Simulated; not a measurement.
## VMo2S6: computed properties

The calculation used an electronic-structure code, DFT PBE, scalar-relativistic, plane waves, PAW.

Plane waves to 420 eV, a k mesh through Γ of 12×12×2 on the computed 9-atom cell and Gaussian smearing (0.10 eV); no spin polarisation.

The structure is relaxed at this level of theory with its symmetry kept, and needn't be the ground state of this composition.

```xyz
9
Lattice="3.1876 0.0000 0.0000 -1.5938 2.7605 0.0000 0.0000 0.0000 20.3386" Properties=species:S:1:pos:R:3 pbc="T T T"
V     0.0000    0.0000    0.0000
Mo    1.5938    0.9202   13.5700
Mo    0.0000    1.8403    6.7686
S     0.0000    1.8403    1.4649
S     1.5938    0.9202    8.3565
S     0.0000    0.0000   15.1570
S     0.0000    1.8403   11.9821
S     1.5938    0.9202   18.8737
S     0.0000    0.0000    5.1816
```

```json
{"Space group": "P-3m1 (No. 164)", "Volume per atom": "19.89 Å³", "Formation energy from the elements' standard states (uncorrected)": "-0.700 eV/atom", "Kohn–Sham band gap": "none (metal)", "Density of states at the Fermi level": "8.3 states/eV per cell", "Orbital (Löwdin) character within 0.5 eV of the Fermi level": "S 3p 38 %, Mo 4d 34 %, V 3d 25 %", "Bader charge by site (e)": "V (1 in the cell) 1.45, Mo (2 in the cell) 1.29, S (2 in the cell) -0.73, S (2 in the cell) -0.65, S (2 in the cell) -0.64"}
```

The cell holds layers, chains or molecules and no dispersion correction was added, so their binding is poorly described.

A magnetic start lost its moments in a first run, so spin was left out; other magnetic orders weren't tried.

Another cell of VMo2S6 relaxed alike, in P-62m, lies 169 meV/atom lower, so this cell isn't the stable form at this level.

The cell was found from a structure generator's guess, not taken from experiment. Löwdin shares on free-atom orbitals overweight diffuse shells.

Cost: 4 of the runs behind this (inputs of 9 atoms) took 11 s to 2.5 min of wall time each, on one thread of Intel Xeon 6975P-C (Granite Rapids). For example: PBE single point, 11 s; PBE cell relaxation (2 runs), 2.2 to 2.5 min each. Launch command: `dft run input.yaml --threads 1 --pin off --max-ram 2560MiB --backend cpu --events-out ev --progress --plain --runs-dir out`. This isn't a like-for-like benchmark. The hosts were shared, and the program was a development build.
